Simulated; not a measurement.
**A free-standing layer: Ti₂S (1T layer)**

A guessed layer is relaxed in its plane on PAW files, symmetry kept. The start:

```xyz
3
Lattice="3.6040 0.0000 0.0000 -1.8020 3.1212 0.0000 0.0000 0.0000 22.0000" Properties=species:S:1:pos:R:3 pbc="T T T"
S     0.0000    0.0000   11.0000
Ti    0.0000    2.0808   12.5900
Ti    1.8020    1.0404    9.4100
```

Computed with an electronic-structure code; functional PBEsol, scalar-relativistic. Settings: a Γ-centred 15×15×1 k mesh, Fermi–Dirac smearing of 0.03 eV, no spin polarisation. Methods: LAPW: all electrons, basis error target 1 meV/atom; PAW: frozen-core files, cutoff 420 eV.

The relaxation takes a 15×15×1 mesh and no images along the normal. Single points take 16 Å of vacuum and a dipole correction. Whether the layer is stable against distortions or other structures wasn't tested.

The PAW files were made under PBE.

Task: What geometry does it relax to?

Result: a = 3.336 Å, 2.483 Å between the outer atoms, shortest distance 2.291 Å. LAPW, relaxing on from there, ends at a = 3.336 Å. The cell:
```
CELL_PARAMETERS angstrom
3.33594 0.00000 0.00000
-1.66797 2.88901 0.00000
0.00000 0.00000 18.48290
ATOMIC_POSITIONS crystal
S 0.00000 0.00000 0.50000
Ti 0.33333 0.66667 0.56717
Ti 0.66667 0.33333 0.43283
```

Task: What are its gap and its levels against the vacuum?

Result: LAPW: no gap, work function 4.19 eV. PAW: no gap, work function 4.19 eV.

Task: How does its energy compare with the elements (S S6 rings, Ti hcp)?

Result: It lies at -0.224 eV/atom by LAPW and -0.225 eV/atom by PAW. The functional lacks long-range dispersion, which matters for the layered or molecular reference states. S6 rings stand in for α-S8.

Task: Both vectors of the plane are scaled by 1.1, heights and fractions held. What does LAPW give?

Result: The energy rises by 267.0 meV/atom, the mean stress in the plane is -10.5 N/m (positive in compression), and the sheet is: no gap, work function 4.10 eV. Read as harmonic, ΔE/(A·ε²) = C11 + C12 ≈ 130 N/m with the atoms clamped, a rough figure, since a strain of this size isn't harmonic.

Task: A field of 0.2 V/Å is applied along the normal, atoms held. What follows?

Result: LAPW finds an induced dipole of 0.0735 e·Å a cell (PAW 0.0734), that is 6.90 Å for 4πα over the area, against 2.48 Å between the outer atoms; the gap is zero (PAW zero).

Task: Both vectors of the plane are scaled by 0.97, heights and fractions held. What does LAPW give?

Result: The energy rises by 34.1 meV/atom, the mean stress in the plane is 6.1 N/m (positive in compression), and the sheet is: no gap, work function 4.21 eV. Read as harmonic, ΔE/(A·ε²) = C11 + C12 ≈ 190 N/m with the atoms clamped, a rough figure, since a strain of this size isn't harmonic.

Run times: 10 timed runs behind this (inputs of 3 atoms) needed 6.7 to 60 s of wall time each (median 33 s), on one thread of Intel Xeon 6975P-C (Granite Rapids). Launch command: `dft run input.yaml --threads 1 --pin off --max-ram 3584MiB --backend cpu --events-out ev --progress --plain --runs-dir out`. The hosts were shared, so the times are rough. The program was a development build.
